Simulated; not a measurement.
Below is a relaxed structure of B₃C. The cell was found from a proposed guess, not taken from experiment.

These are results of DFT PBE, scalar-relativistic, plane waves, PAW, not measurements. Cutoff 420 eV, Γ-centred mesh, Gaussian smearing, no spin polarisation.

```yaml
crystal:
  lattice:
    - [2.66673, 0.00000, 0.00000]
    - [0.00000, 2.66673, 0.00000]
    - [0.00000, 0.00000, 4.25199]
  atoms:
    - { symbol: B, position: [0.50000, 0.50000, 0.50000] }
    - { symbol: B, position: [0.50000, 0.00000, 0.80797] }
    - { symbol: B, position: [0.00000, 0.50000, 0.19203] }
    - { symbol: C, position: [0.00000, 0.00000, 0.00000] }
```

Formation energies are uncorrected and refer to the elements' standard structures at the same level.

(1) What space group does it have?

(2) How far does it lie from the elements in energy?

(3) Is it a metal?

## Answers

(1) P-4m2 (No. 115), with B and C ordered on diamond sites. Conventional cell: a = 2.667 Å, c = 4.252 Å. B on a site of symmetry -4m2 is surrounded by 4 B at 1.87 Å; B on a site of symmetry 2mm has 2 C at 1.56 Å and 2 B at 1.87 Å; C has 4 B at 1.56 Å.

(2) +0.51 eV/atom. A positive value: parting into the elements would lower its energy.

(3) Yes, bands cross the Fermi level on the 14×14×8 mesh.

The last run used a 14×14×8 mesh (in the run's order of axes) for its 4-atom cell and Gaussian smearing of 0.10 eV. An odd number of electrons in the primitive cell allows no gap without spin; a larger cell or a magnetic state could open one. The reference form of C is held partly by dispersion forces, which this level lacks. A structure relaxed within its symmetry needn't be a true minimum. Another cell of the same search, in R-3m, lies 213 meV/atom lower, so this cell isn't the stable form at this level.

Wall times, where recorded: PBE single point (2 runs, 4 atoms), 9.7 to 12 s each; PBE cell relaxation (3 runs, 4 to 8 atoms), 31 s to 3.8 min each. They ran on one thread of Intel Xeon at 2.5 GHz (Skylake/Cascade Lake). Launch command: `dft run input.yaml --threads 1 --pin off --max-ram 2560MiB --backend cpu --events-out ev --progress --plain --runs-dir out`. Each time covers all that its run computed. The hosts were shared with other jobs. The program was a development build.
